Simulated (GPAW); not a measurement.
# CuO in GPAW: the effect of potentials

CuO:

```xyz
2
Lattice="2.8363 0.0000 0.0000 -1.4182 2.4563 0.0000 0.0000 0.0000 2.7681" Properties=species:S:1:pos:R:3 pbc="T T T"
Cu    0.0000    0.0000    0.0000
O     1.4182    0.8188    1.3841
```

Measurements of this composition are mostly on another form, of space group No. 15.

Alike in all runs:

```yaml
Program: GPAW 26.7.0
Task: band structure
Functional: LDA
Cutoff: 800 eV
Basis: pw
k_mesh: 11 × 11 × 10
Occupations: fermi-dirac, width 0.05 eV
Spin: no spin polarisation
```

| potentials | pressure (GPa) |
| --- | --- |
| GPAW stock | -15.5 |
| PAW data sets made by gpaw-setup for the functional | -15.5 |
| JTH PAW 2.0 | ? |

Q: What does the run with potentials JTH PAW 2.0 give?

A: Pressure -16.9 GPa.

Caveats: an odd number of electrons without spin polarisation forces a metal; a magnetic or distorted state may lie lower; the run has no spin polarisation; with this Cu data set, volumes or pressures lay over 1.5 % or 2 GPa off other programs in two to four cells of ten (some runs); the program truncates these outside data sets (some runs).

The runs don't all hold the same shells in valence.

Cost: 3 timed runs behind this (LDA band structure; inputs of 2 atoms) needed 70 to 77 s of wall time each, on one thread of Intel Xeon Platinum 8259CL (Skylake/Cascade Lake). The hosts were shared with other jobs.
